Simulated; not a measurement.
Polymorphs of Ca4Dy

The calculation used DFT PBE, scalar-relativistic, plane waves, PAW, and for the lanthanide a 4f-in-core norm-conserving potential. All cells share a 630 eV cutoff and Γ-centred k meshes spaced at most about 0.3 Å⁻¹ (about 0.25 or finer for metals, 2π included). No spin polarisation.

Formation energies are uncorrected and refer to the elements' standard structures at the same level.

All energies are static (0 K, no zero-point motion). Larger cells and other orderings weren't all tried, so the list isn't exhaustive.

Invented guesses were relaxed alike, and ends that match in structure were merged. ΔE counts from the first row. Coordination counts all near atoms (those within 1.25 times the shortest distance at each site; a plus sign parts nearer from farther groups; a slash parts the counts of unlike sites).

```tsv
#	reached from	type and space group	atoms	Å³/atom	coordination	ΔE (meV/atom)	gap on mesh (eV)
1	random cell	P4/mmm (No. 123)	5	40.8	Ca 4+4/9, Dy 8	0	0.00
2	OsCl4 type (Cmmm)	Cmmm (No. 65)	5	44.1	Ca 4+4, Dy 8	22	0.00
3	random cell	P4/mmm (No. 123)	5	44.1	Ca 4/1+4/8+4, Dy 6	119	0.00
```

The lowest: Space group P4/mmm (No. 123), tetragonal, a = 4.711 Å, c = 9.192 Å. Around Ca on a site of symmetry mmm lie 4 Ca at 3.33 Å and 4 Ca at 3.71 Å; around Ca on a site of symmetry 4mm lie 1 Ca at 3.47 Å, 4 Ca at 3.71 Å and 4 Dy at 3.76 Å; Dy is surrounded by 8 Ca at 3.76 Å. Its energy over the elements is +0.38 eV/atom. The separate elements lie lower, so it is unstable against them. An observed structure of this formula, if there is one, may be missing.

```cif
data_structure
_symmetry_space_group_name_H-M 'P 1'
_symmetry_Int_Tables_number 1
_cell_length_a 4.7106
_cell_length_b 4.7106
_cell_length_c 9.1916
_cell_angle_alpha 90.000
_cell_angle_beta 90.000
_cell_angle_gamma 90.000
_cell_volume 203.96
loop_
_atom_site_label
_atom_site_type_symbol
_atom_site_fract_x
_atom_site_fract_y
_atom_site_fract_z
_atom_site_occupancy
Ca1 Ca 0.00000 0.50000 0.50000 1
Ca2 Ca 0.50000 0.00000 0.50000 1
Ca3 Ca 0.00000 0.00000 0.18861 1
Ca4 Ca 0.00000 0.00000 0.81139 1
Dy1 Dy 0.50000 0.50000 0.00000 1
```

The second: Space group Cmmm (No. 65), orthorhombic, a = 10.051 Å, b = 12.198 Å, c = 3.595 Å. Ca on a site of symmetry 2mm is surrounded by 1 Dy at 3.26 Å, 3 Ca at 3.53–3.60 Å and 4 Ca at 3.96 Å; Ca on a site of symmetry m2m has 2 Dy at 3.53 Å, 2 Ca at 3.60 Å and 4 Ca at 3.96 Å; around Dy lie 2 Ca at 3.26 Å, 4 Ca at 3.53 Å and 2 Dy at 3.60 Å. Counting all near atoms, the first has Ca 4+4/9, Dy 8 and the second has Ca 4+4, Dy 8. Cells relaxed within their symmetry can be saddle points.

Space group Cmmm (No. 65). a = 10.051 Å, b = 12.198 Å, c = 3.595 Å, α = 90.00°, β = 90.00°, γ = 90.00°
```json
{"atom": "Ca", "site": "4g", "symmetry": "2mm", "x": "0.3243", "y": "0.0000", "z": "0.0000"}
{"atom": "Ca", "site": "4j", "symmetry": "m2m", "x": "0.5000", "y": "0.2508", "z": "0.5000"}
{"atom": "Dy", "site": "2a", "symmetry": "mmm", "x": "0.0000", "y": "0.0000", "z": "0.0000"}
```

Some types were kept out of the candidates beforehand, so the set may lack a known form.

The lanthanide is trivalent by construction, without f bands, f moments or other valences. The reference runs of the other elements, and any phases without the lanthanide, used 420 eV, which shifts energies against them by under 10 meV/atom. The lanthanide's reference is the lowest of its hcp, dhcp and fcc cells.
